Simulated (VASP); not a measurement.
**HgS (strained zincblende): one r²SCAN single-point calculation in two programs**

```
Hg S
1.0
     0.00000    2.89106    3.07583
     2.89106    0.00000    3.07583
     2.89106    2.89106    0.00000
Hg S
1 1
Cartesian
  0.0000 0.0000 0.0000
  1.4455 1.4455 1.5379
```

Each program uses its own PAW datasets. VASP's cell holds 18 valence electrons and the unnamed code's 26. The unnamed code's stress includes a Pulay correction; VASP's doesn't.

Cutoffs: 520 eV in VASP, 500 eV in the unnamed code. k meshes: 8×8×8 and 8×8×8.

```tsv
	VASP	unnamed code
gap between bands v and c	0.00 eV	0.00 eV
least direct gap	0.00 eV	0.00 eV
pressure	1.0 GPa	0.7 GPa
```

Band v is the last that the valence electrons fill when counted band by band, and c is the next. Levels in eV from the top of v, the unnamed code:

```tsv
point	v−1	v	c	c+1
Γ	-0.22	0.00	0.00	6.44
X	-2.21	-2.21	3.70	3.89
K	-2.87	-1.97	3.42	4.91
L	-1.13	-0.91	1.80	6.88
W	-2.83	-2.32	4.09	5.62
```

VASP:

| point | v−1 | v | c | c+1 |
| --- | --- | --- | --- | --- |
| Γ | -0.22 | 0.00 | 0.00 | 6.45 |
| X | -2.22 | -2.22 | 3.69 | 3.88 |
| K | -2.89 | -1.98 | 3.41 | 4.91 |
| L | -1.13 | -0.91 | 1.79 | 6.90 |
| W | -2.84 | -2.33 | 4.09 | 5.63 |
